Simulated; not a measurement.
# Two self-consistent states of CoF2, rutile type

Aim: solve CoF2, rutile type (a borrowed structure type, volume estimated) from each of its saved states, at one geometry and mesh, and see which is lowest and how they differ.

Method: DFT, PBE, with U_eff = 6.09 eV on Co d, plane waves, PAW.

## (1) The structure

The structure is tetragonal, space group P4_2/mnm (No. 136). The conventional cell has a = 4.773 Å, b = 4.773 Å, c = 3.138 Å, α = 90.00°, β = 90.00°, γ = 90.00°. Around Co (site symmetry mmm) lie 6 F at 2.05 Å. F (site symmetry m2m) has 3 Co at 2.05 Å as nearest neighbours.

Structure file:

```xyz
6
Lattice="4.7733 0.0000 0.0000 0.0000 4.7733 0.0000 0.0000 0.0000 3.1377" Properties=species:S:1:pos:R:3 pbc="T T T"
Co    0.0000    0.0000    0.0000
Co    2.3866    2.3866    1.5689
F     1.4511    1.4511    0.0000
F     3.3222    3.3222    0.0000
F     3.8377    0.9356    1.5689
F     0.9356    3.8377    1.5689
```

The states: A, Co1 up, Co2 down (collinear spin); B, Co1 up, Co2 up (collinear spin). Each run reads its own saved solution as saved_state.

## (2) State A: the run

input.yaml reads:

```yaml
crystal:
  lattice:
    - [4.77327556, 0.0, 0.0]
    - [0.0, 4.77327556, 0.0]
    - [0.0, 0.0, 3.13772069]
  atoms:
    - { symbol: Co, position: [0.0, 0.0, 0.0], spin: 3.0 }
    - { symbol: Co, position: [0.5, 0.5, 0.5], spin: -3.0 }
    - { symbol: F, position: [0.304, 0.304, 0.0] }
    - { symbol: F, position: [0.696, 0.696, 0.0] }
    - { symbol: F, position: [0.804, 0.196, 0.5] }
    - { symbol: F, position: [0.196, 0.804, 0.5] }
kpoints:
  mp_grid: { grid: [5, 5, 8], shift: [0, 0, 0] }
  band_path:
    path:
      - [0.0, 0.0, 0.0]
      - [0.0, 0.5, 0.0]
      - [0.5, 0.5, 0.0]
      - [0.0, 0.0, 0.0]
      - [0.0, 0.0, 0.5]
      - [0.0, 0.5, 0.5]
      - [0.5, 0.5, 0.5]
      - [0.0, 0.0, 0.5]
      - [0.0, 0.5, 0.0]
      - [0.0, 0.5, 0.5]
      - [0.5, 0.5, 0.0]
    npoints: 6
magnetization:
  spin_polarized: true
scf:
  occupations: { method: fermi_dirac }
  lower_state_search: "off"
  max_iter: 200
hamiltonian:
  pseudopotentials: { kind: paw }
  xc: pbe
  hubbard:
    projectors: all-electron-ortho-atomic
    sites: [{ species: Co, l: d, u_eff: 6.09 }]
basis:
  ecutwfc: 420
  fft_grid_basis: typed
output:
  forces: true
  stress: true
  eigenvalues: true
  bader: true
  populations: true
  elf: true
  write_potential: true
  volumetric_format: npy
  dos:
    e_range: [-12, 8]
    de: 0.05
    projected: { site_lists: { Co: [Co], F: [F] } }
checkpoint:
  read: saved_state
```

Log:

```text
Warning: checkpoint.read: basis.xc_grid differs: saved 1, current 2 (points along each axis for each point of the dense box; where the key is left out runs that use forces, runs that use the stress, dielectric runs by a finite field, finite-displacement phonons, runs of phonons.displacement_patterns under a GGA or a meta-GGA, phonons by method: dfpt, dielectric runs by the response, runs on support functions, runs on PAW files under a meta-GGA or a hybrid on one, runs at kind: all_electron or under a hybrid on a GGA, runs under a text's formulas of a gradient, and runs on PAW files that evaluate rPW86 or Becke's exchange or LYP's correlation can take a finer level, which can go by the root key accuracy; a number is taken as typed: the saved number, typed, holds this deck to the state's level, where the deck is accepted there); the SCF iterates at this deck's level from the saved density; a trajectory continued from that state goes on on another energy surface; basis.xc_grid: 1, typed and accepted, keeps it on the saved one
Warning: RAYON_NUM_THREADS=1 ignored (pool sized by the plan → 1); use --threads N
Co: projections on atomic orbitals take those of the free atom [Ne] 3s2 3p6 3d7 4s2, of charge +0.00 (hamiltonian.pseudopotentials.projection_atoms); the dataset's partial waves leave at most 1.4e-6 of an orbital's norm unspanned inside its sphere
F: projections on atomic orbitals take those of the free atom [He] 2s2 2p5, of charge +0.00 (hamiltonian.pseudopotentials.projection_atoms); the dataset's partial waves leave at most 1.6e-8 of an orbital's norm unspanned inside its sphere
Engine: dft, x86_64-unknown-linux-gnu
Pseudopotentials: kind: paw
Pseudopotential: Co, paw, valence charge 17, recommended cutoff 420 eV (normal), Co.paw
Pseudopotential: F, paw, valence charge 7, recommended cutoff 420 eV (normal), F.paw
Functional definition: PBE
  parameter kappa = 0.804
  parameter beta = 0.06672455060314922
  exchange = pbe_x(kappa = kappa, mu = beta*pi^2/3)
  correlation = pbe_c(beta = beta)
Crystal: 6 atoms, lattice volume = 71.490 Å³
Basis set: ecut = 420 eV, 1427 PW (Γ), exchange–correlation on 64×64×48 points (8 copies of the dense FFT grid, shifted against one another)
Bands: 41, of which v1, the nominal top of the filled ones, is band 31 counted from 1 (30 counted from 0)
Symmetry: 8 space group operations
Space group: Cmmm (ITA 65), of the structure as read, at distance tolerance 4.2e-5 Å
Magnetic group: BNS 136.498 (UNI 1158), of the structure as read, at distance tolerance 4.2e-5 Å
k-points: 45 of 200
Non-local potential: Co, projectors of the file, l = 0: 3, l = 1: 2, l = 2: 3, l = 3: 1
Non-local potential: F, projectors of the file, l = 0: 2, l = 1: 2, l = 2: 1
PAW form: soft (Blöchl's): semilocal exchange-correlation on the pseudo side does not see the compensation charge
PAW one-centre angular grid: Co, 590 points (default); XC on 64 Gauss nodes
PAW one-centre angular grid: F, 110 points (default); XC on 64 Gauss nodes
Initial density: read from a saved state, or passed on in memory by an earlier SCF of this step, an earlier step, the calling program or the single point that the run made first
Starting moments: Σ|m| = 6 μB on 2 of 6 sites; this step starts from the density that it was given
Initial wavefunctions: pseudopotential atomic-orbital guess
Functional: x = pbe(κ = 0.804, μ = 0.2195149727645171), c = pbe(β = 0.06672455060314922)
iter 1 solved again at ethr=6.66e-5 eV; its pass at ethr=3.10e-3 eV (dr2=4.13e-2 eV) is discarded
SCF iter   1: F=—  HF=-13482.630641 eV  |F-HF|=—  |Δ(HF+E_count)|=         —  Δρ=2.06e-2 (↑2.06e-2 ↓2.05e-2)  dr2=4.19e-2  dr2_m=1.23e-1  M=0.000 μB ∫|m|=5.846 μB  β_m=0.30  ethr=6.66e-5  ⟨swp⟩=2.1  Hψ=18568  notcnv=0
preconditioner: auto → Resta (q_TF=auto, 2.664 Å⁻¹)  ε∞=4.4  [insulator: Δε(μ)=4.512 eV  Ē_g=16.061 eV  σ=0.100 eV  W_gap=1.00  n_scr=22 (ndim 8)  ℏωp=29.8 eV  f_vac=0.164  D(μ)=0.00/eV (n_scr^D=0)  ε∞_Penn≈4.4]
spin=Collinear: Resta preconditioning applied to the charge; magnetization (m = ρ↑ − ρ↓) channel mixes plain (no charge-response kernel on spin).
SCF iter   2: F=—  HF=-13483.024549 eV  |F-HF|=—  |Δ(HF+E_count)|=   3.94e-1  Δρ=1.44e-2 (↑1.44e-2 ↓1.44e-2)  dr2=2.01e-2  dr2_m=5.97e-2  M=0.000 μB ∫|m|=5.849 μB  β_m=0.30  ethr=6.66e-5  ⟨swp⟩=2.0  Hψ=6069  notcnv=0
SCF iter   3: F=—  HF=-13483.318428 eV  |F-HF|=—  |Δ(HF+E_count)|=   2.94e-1  Δρ=7.09e-3 (↑7.09e-3 ↓7.09e-3)  dr2=6.63e-4  dr2_m=3.18e-2  M=0.000 μB ∫|m|=5.850 μB  β_m=1.00  ethr=3.24e-5  ⟨swp⟩=2.0  Hψ=6844  notcnv=0
SCF iter   4: F=—  HF=-13483.553461 eV  |F-HF|=—  |Δ(HF+E_count)|=   2.35e-1  Δρ=4.98e-4 (↑4.98e-4 ↓4.97e-4)  dr2=5.70e-4  dr2_m=1.15e-5  M=0.000 μB ∫|m|=5.851 μB  β_m=1.00  ethr=1.07e-6  ⟨swp⟩=3.0  Hψ=9671  notcnv=0
SCF iter   5: F=—  HF=-13483.553587 eV  |F-HF|=—  |Δ(HF+E_count)|=   1.25e-4  Δρ=4.75e-4 (↑4.75e-4 ↓4.74e-4)  dr2=5.48e-4  dr2_m=1.03e-6  M=0.000 μB ∫|m|=5.851 μB  β_m=0.30  ethr=9.19e-7  ⟨swp⟩=1.0  Hψ=3690  notcnv=0
Mixer restart at iter 5: flushing history
spin-set hold released at iteration 5 (site moments contracting): the magnetisation degrees of freedom join the quasi-Newton model from the next iteration; the mixer history was flushed
SCF iter   6: F=—  HF=-13483.553791 eV  |F-HF|=—  |Δ(HF+E_count)|=   2.04e-4  Δρ=3.38e-4 (↑3.38e-4 ↓3.38e-4)  dr2=2.92e-4  dr2_m=5.00e-7  M=0.000 μB ∫|m|=5.851 μB  β_m=0.64  ethr=8.84e-7  ⟨swp⟩=1.0  Hψ=3690  notcnv=0
SCF iter   7: F=—  HF=-13483.554185 eV  |F-HF|=—  |Δ(HF+E_count)|=   3.94e-4  Δρ=1.19e-4 (↑1.19e-4 ↓1.19e-4)  dr2=5.05e-5  dr2_m=9.17e-8  M=0.000 μB ∫|m|=5.851 μB  β_m=0.68  ethr=4.72e-7  ⟨swp⟩=2.0  Hψ=4896  notcnv=0
SCF iter   8: F=—  HF=-13483.554233 eV  |F-HF|=—  |Δ(HF+E_count)|=   4.84e-5  Δρ=4.66e-5 (↑4.63e-5 ↓4.66e-5)  dr2=4.20e-6  dr2_m=5.93e-8  M=-0.000 μB ∫|m|=5.851 μB  β_m=0.76  ethr=8.14e-8  ⟨swp⟩=2.0  Hψ=5435  notcnv=0
SCF iter   9: F=—  HF=-13483.554236 eV  |F-HF|=—  |Δ(HF+E_count)|=   2.80e-6  Δρ=2.06e-5 (↑2.06e-5 ↓2.06e-5)  dr2=5.76e-7  dr2_m=2.29e-8  M=-0.000 μB ∫|m|=5.851 μB  β_m=0.73  ethr=6.77e-9  ⟨swp⟩=2.0  Hψ=5449  notcnv=0
SCF iter  10: F=-13483.554236 eV  HF=-13483.554236 eV  |F-HF|=7.71e-8  |Δ(HF+E_count)|=   2.17e-7  Δρ=7.23e-6 (↑7.03e-6 ↓7.23e-6)  dr2=4.20e-8  dr2_m=9.79e-9  M=-0.000 μB ∫|m|=5.851 μB  ethr=1.61e-10  ⟨swp⟩=5.8  Hψ=21914  notcnv=0
the search or the solves at the SCF's close seem to have found levels that the self-consistency loop had missed (the run counts 2). By its estimate they hold under 1e-12 electrons; where the run keeps them, the occupations were computed again with them
SCF 1 converged in 10 iterations: F = -13483.554236 eV  dr2 = 4.20e-8
NSCF: frozen V_eff on 61 k-points
SCF converged after 10 iterations
Magnetization: -0.0000 μB (31.0000 up, 31.0000 down)
Absolute magnetization: 5.8484 μB (∫|ρ↑−ρ↓|, with the PAW one-centre terms)
Spin contamination: 2.9923 ħ² per cell (⟨S²⟩ above its minimum at these occupations)
Per-site moments (μB) at R_I (Å): [(2.6483827460993323, 0.8465040516505622), (-2.648382315426634, 0.8465040516505622), (-0.0198448190187595, 0.8465040516505622), (-0.01984481901875943, 0.8465040516505622), (0.01984529879079423, 0.8465040516505622), (0.01984529879079442, 0.8465040516505622)]
Free energy (F): -13483.554236 eV
Harris-Foulkes:  -13483.554236 eV  (|F-HF|=7.71e-8)
Internal energy: -13483.554236 eV  (E = F + TS)
E sigma→0 (E₀):  -13483.554236 eV
Fermi energy:    7.298634 eV
--- Per-component energies (eV) ---
  E_band       = -1031.036471
  E_kinetic    = 1703.313745
  E_local      = -10038.960832  (includes V_loc(G=0)·N_el)
  E_nonlocal   = 1230.256893
  E_hartree    = 4084.751753
  E_xc         = -625.924716
  E_vxc        = -804.165850  (∫ρ·V_xc dr)
  E_hubbard    = 1.079045  (on-site DFT+U / exact-exchange correction)
  E_vhub       = -41.478321  (the Hubbard potential's part of the band-sum identity)
  E_paw        = -3840.657505  (= ΣΔE_a)
  E_vpaw       = -1249.521311  (= ΣTr[D̂ρ^β])
  E_aug_tail   = 0.008448  (compensation charges beyond the density's cutoff)
  E_ewald      = -5997.421065
  E_smearing   = -0.000000  (= −TS)
  E_closure    = 0.000000  (closes the sum)
  Σ components = -13483.554236   (vs F -13483.554236, Δ=0.00e0)
--- Forces (eV/Å), atoms counted from 1 ---
  atom   1  Co    -0.00000000    -0.00000000     0.00000000
  atom   2  Co     0.00000000     0.00000000     0.00000000
  atom   3  F     -0.05957618    -0.05957618     0.00000000
  atom   4  F      0.05957618     0.05957618     0.00000000
  atom   5  F     -0.05957192     0.05957192     0.00000000
  atom   6  F      0.05957192    -0.05957192     0.00000000
  max |Σ_I F_I| component: 1.39e-17 eV/Å
--- Stress (GPa, compression-positive) ---
        4.027769      -0.000058       0.000000
       -0.000058       4.027769       0.000000
        0.000000       0.000000       7.295257
  P = ⅓ Tr σ = 5.1169 GPa (51.169 kbar)
--- Band table (eV; the first three rows and the last of 90) ---
  k-point 0 ↑: bands = ["-90.0998", "-86.7030", "-53.6992", "-53.4798", "-52.9331", "-50.1614", "-50.1068", "-49.8702", "-16.8808", "-16.2165", "-16.2041", "-16.1660", "-1.0938", "-0.8602", "-0.7414", "-0.4177", "1.3024", "1.6391", "1.6614", "1.8443", "1.8823", "2.4210", "2.6594", "2.8731", "3.1137", "3.2610", "3.2889", "3.2908", "3.6460", "3.7707", "4.8116", "9.5201", "10.4380", "11.0342", "11.3415", "15.0046", "15.2287", "16.1815", "18.2065", "19.3772", "20.2311"]
  k-point 1 ↑: bands = ["-90.0996", "-86.7028", "-53.6991", "-53.4795", "-52.9350", "-50.1612", "-50.1064", "-49.8723", "-16.8318", "-16.2154", "-16.2148", "-16.1551", "-0.9790", "-0.7914", "-0.6980", "-0.3546", "1.0470", "1.3595", "1.7645", "1.8212", "1.9401", "2.4410", "2.5557", "2.6205", "2.6883", "3.3646", "3.3762", "3.5788", "3.6676", "3.8310", "4.6361", "9.9913", "10.4123", "11.0223", "11.2548", "15.4341", "15.6627", "16.2715", "18.2822", "19.4613", "19.7695"]
  k-point 2 ↑: bands = ["-90.0994", "-86.7025", "-53.6988", "-53.4790", "-52.9395", "-50.1609", "-50.1057", "-49.8777", "-16.7010", "-16.2399", "-16.2242", "-16.1292", "-0.8731", "-0.5452", "-0.4161", "-0.1928", "0.7028", "0.8185", "1.4277", "1.9564", "1.9698", "2.0101", "2.3699", "2.4975", "2.5421", "3.3777", "3.3967", "3.5406", "3.9011", "3.9876", "4.3643", "10.3495", "10.7728", "11.1303", "11.3794", "16.3803", "16.5089", "16.7092", "18.5244", "18.6680", "19.4074"]
  k-point 44 ↓: bands = ["-90.0995", "-86.7022", "-53.6984", "-53.4781", "-52.9457", "-50.1606", "-50.1048", "-49.8854", "-16.3416", "-16.3271", "-16.3049", "-16.1411", "-0.5930", "-0.2328", "-0.1001", "-0.0088", "0.0899", "0.2008", "0.4491", "1.4207", "1.7136", "1.9738", "2.3605", "2.8542", "3.0314", "3.2102", "3.5290", "3.6359", "4.1349", "4.1570", "4.2687", "10.2207", "10.9201", "11.0512", "14.9012", "15.2917", "16.0660", "16.8802", "17.5430", "17.7153", "18.2174"]
Occupation matrices written to <dir>
--- Löwdin populations: 6 sites ---
  site symbol       q [e]    m [muB]
     0     Co     15.5754     2.8096
     1     Co     15.5754    -2.8096
     2      F      7.6600    -0.0267
     3      F      7.6600    -0.0267
     4      F      7.6600     0.0267
     5      F      7.6600     0.0267
  spilling = 0.003376 (of n_electrons = 62.000000)
--- Bader charges: 6 sites ---
  site symbol  charge [e]  shift [e]    m [muB]
     0     Co      1.5350     0.0009     2.8009
     1     Co      1.5350     0.0009    -2.8009
     2      F     -0.7675     0.0004    -0.0244
     3      F     -0.7675     0.0004    -0.0244
     4      F     -0.7675     0.0004     0.0244
     5      F     -0.7675     0.0004     0.0244
  estimated error of the sums over rays = 2.0e-4 e
```

It took 81 s on 1 thread of an x86-64 CPU, shared host; peak memory 0.64 GiB.

## (3) State A: levels and charges

Counts of states in windows (eV from the Fermi level; tetrahedra), total and projected:

```
from    to  total    up  down  Co d   F p
-9.0  -8.0   1.94  0.97  0.97  1.08  0.80
-8.0  -7.0   6.58  3.29  3.29  3.76  2.61
-7.0  -6.0   4.35  2.17  2.17  1.41  2.75
-6.0  -5.0   7.54  3.77  3.77  2.15  5.22
-5.0  -4.0   7.83  3.92  3.92  1.88  5.85
-4.0  -3.0   7.49  3.75  3.75  2.87  4.53
-3.0  -2.0   2.26  1.13  1.13  1.10  1.14
-2.0  -1.0   0.00  0.00  0.00  0.00  0.00
-1.0   0.0   0.00  0.00  0.00  0.00  0.00
 0.0   1.0   0.00  0.00  0.00  0.00  0.00
 1.0   2.0   0.00  0.00  0.00  0.00  0.00
 2.0   3.0   0.67  0.33  0.33  0.59  0.01
 3.0   4.0   5.24  2.62  2.62  4.54  0.29
 4.0   5.0   0.84  0.42  0.42  0.39  0.10
 5.0   6.0   0.67  0.33  0.33  0.04  0.09
```

On the mesh the valence top lies at -2.49 eV and the conduction bottom at 2.22 eV on this scale.

Gathered by element (positive charge: electrons given up): Löwdin charges also hold the electrons that the projection spills.

```
element  atoms  Bader charge (e)  Bader volume (Å³)  Löwdin charge (e)  Bader moment, size (μB)
     Co      2             +1.54                9.4              +1.43                     2.80
      F      4             -0.77               13.2              -0.66                     0.02
```

The Löwdin projection spills 0.3 % of the electrons and depends on the orbitals chosen; where it disagrees with Bader's partition, neither is an observable.

Occupation eigenvalues of the Hubbard shells:

```
atom  shell  spin               eigenvalues
 Co1      d    up  1.00 1.00 1.00 1.00 1.00
 Co1      d  down  0.02 0.08 0.08 1.00 1.00
 Co2      d    up  0.02 0.08 0.08 1.00 1.00
 Co2      d  down  1.00 1.00 1.00 1.00 1.00
```

The main site moments: Co1 up, Co2 down.

[end of part 1 of 2]
